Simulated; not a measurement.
A relaxed cell of Ga3BSb4 is given with its symmetry left out. The cell was found from a structure generator's guess, not taken from experiment.

The calculation used DFT PBE, scalar-relativistic, plane waves, PAW. Cutoff 420 eV, Γ-centred mesh, Gaussian smearing, no spin polarisation.

```xyz
8
Lattice="5.9793 0.0000 0.0000 0.0000 5.9793 0.0000 0.0000 0.0000 5.9793" Properties=species:S:1:pos:R:3 pbc="T T T"
Ga    0.0000    2.9896    2.9896
Ga    2.9896    0.0000    2.9896
Ga    2.9896    2.9896    0.0000
B     0.0000    0.0000    0.0000
Sb    4.6069    4.6069    1.3724
Sb    4.6069    1.3724    4.6069
Sb    1.3724    4.6069    4.6069
Sb    1.3724    1.3724    1.3724
```

The zero of energy is the elements' standard structures at the same level; no fitted shifts are applied.

(1) What space group does it have?

(2) How far does it lie from the elements in energy?

(3) Is it a metal?

Results:

(1) P-43m (No. 215), with Ga and B ordered on zinc blende sites. Conventional cell: a = 5.979 Å. Ga has 4 Sb at 2.67 Å; around B lie 4 Sb at 2.38 Å; Sb is surrounded by 1 B at 2.38 Å and 3 Ga at 2.67 Å.

(2) +0.06 eV/atom. It can't be a ground state, since the elements alone are lower.

(3) There is no gap on the 6×6×6 mesh, but valence and conduction bands meet within 0.015 eV, so at this level it has a zero gap rather than a metal's Fermi surface.

The last run used a 6×6×6 mesh for its 8-atom cell and Gaussian smearing of 0.10 eV. These runs have no spin–orbit coupling, which can matter for Sb. The zero gap may come from the functional, which often closes small gaps, or the cell may be a true semimetal. Symmetry constrained the relaxation, so the result can be a saddle point.

Wall time of the runs with 8 atoms in the input, where recorded: PBE single point, 4.5 s; PBE cell relaxation (2 runs), 28 to 47 s each. They ran on one thread of Intel Xeon 6975P-C (Granite Rapids). Launch command: `dft run input.yaml --threads 1 --pin off --max-ram 2560MiB --backend cpu --events-out ev --progress --plain --runs-dir out`. The times give a sense of scale, and aren't a controlled comparison. The hosts were shared, and the program was a development build.
